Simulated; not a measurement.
**Two states of La2Co2Se2O3**

```
La Co O Se
1.0
     4.11099    0.00000    0.00000
    -2.12369   -9.46125    0.00000
     0.00000    0.00000   20.28150
La Co O Se
2 2 3 2
Direct
  0.34168 0.62732 0.41910
  0.65382 0.44084 0.54554
  0.44680 0.04578 0.48588
  0.02006 0.08802 0.58051
  0.25533 0.54419 0.53668
  0.78285 0.50603 0.43657
  0.46994 0.07247 0.58090
  0.87859 0.85243 0.51126
  0.08028 0.18637 0.46464
```

Method: PBE, with U = 6.33 eV and J = 0.4 eV on Co d (all-electron-ortho-atomic projectors), dipole correction along c; PAW, plane waves to 420 eV, 5×2×1 Γ-centred mesh, fermi-dirac occupations (width 0.1 eV), atoms fixed.

State A: Co3 up, Co4 up (collinear spin). State B: Co3 up, Co4 down (collinear spin).

Task: Which state is lower, and how do they differ?

Result: State B is lower by 9.0 meV an atom at zero smearing. So small a gap isn't resolved on this mesh where a state is a metal.

```json
{"state": "A", "free energy (meV/atom)": "8.7", "largest moment in a small sphere (μB)": "2.41", "net moment (μB/cell)": "5.93", "gap on mesh (eV)": "0.29", "pressure (GPa)": "-0.8", "largest force (eV/Å)": "3.35"}
{"state": "B", "free energy (meV/atom)": "0.0", "largest moment in a small sphere (μB)": "2.38", "net moment (μB/cell)": "0.06", "gap on mesh (eV)": "0.28", "pressure (GPa)": "-0.9", "largest force (eV/Å)": "3.38"}
```

Origin: a slab in vacuum, so it need not be a known compound. Caveats: the exchange-correlation potential is rough where the density is thin; another magnetic order, which this cell may not hold, can open a gap; the k mesh is coarse if the cell is a metal; atoms or cell far from equilibrium; the gap is not wide against the smearing; stress is the mean over slab and vacuum.

Run times: of two timed runs behind this (inputs of 9 atoms), the shorter took 53 s of wall time and the longer 2.1 min, on 4 threads (processor not recorded). The program was a development build.
